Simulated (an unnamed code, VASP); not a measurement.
## One calculation of Ta3H8, two programs

```
Ta H
1.0
     3.99711    0.00000    0.00000
     0.00000    3.99711    0.00000
     0.00000    0.00000    3.99711
Ta H
3 8
Direct
  0.50000 0.00000 0.00000
  0.00000 0.50000 0.00000
  0.00000 0.00000 0.50000
  0.66835 0.66835 0.66835
  0.33165 0.33165 0.66835
  0.33165 0.66835 0.33165
  0.66835 0.33165 0.33165
  0.66835 0.66835 0.33165
  0.33165 0.33165 0.33165
  0.66835 0.33165 0.66835
  0.33165 0.66835 0.66835
```

Alike in both runs: task relaxation of cell and atoms; functional PBE; k mesh 4 × 4 × 4; occupations gaussian, width 0.1 eV; no spin polarisation.

|  | VASP | unnamed code |
| --- | --- | --- |
| version | VASP 6.6.1 | unnamed code |
| potentials or method | VASP PAW PBE potentials, release 64 (Ta_pv, H) | scalar-relativistic, plane waves, PAW |
| plane-wave cutoff (eV) | 600 | 420 |
| valence electrons in the cell | 41 | 47 |

|  | VASP | unnamed code | unnamed code less VASP |
| --- | --- | --- | --- |
| gap on the k mesh at the Fermi level, each at its own relaxed structure (eV) | none | none | - |
| relaxed volume (Å³/atom) | 7.68 | 7.69 | +0.007 |
| relaxed cell length with the largest relative difference (Å) | 4.388 | 4.390 | +0.0012 |
| energy change over the relaxation (meV/atom) | -493 | -494 | -1.4 |

A gap of «none» marks a metal or a gap that the smearing closes. The two sets of potentials don't hold the same shells in valence.

Caveats: the k mesh is coarse (spacing up to 0.39 Å⁻¹), so the values aren't converged; the volume moved by over 15 % (VASP). Spin-orbit coupling is left out, which matters for the levels of Ta.

Run times:

- unnamed code: 16 s of wall time on 1 thread of an Arm Neoverse V1, started by `dft run input.yaml --threads 1 --pin off --max-ram 2048MiB --backend cpu --events-out ev --progress --plain --runs-dir out`.

Each run was timed once on a shared host, so it is rough. The unnamed code's time covers its whole relaxation, of 9 steps. The unnamed code was a development build. These times show the scale of the cost.
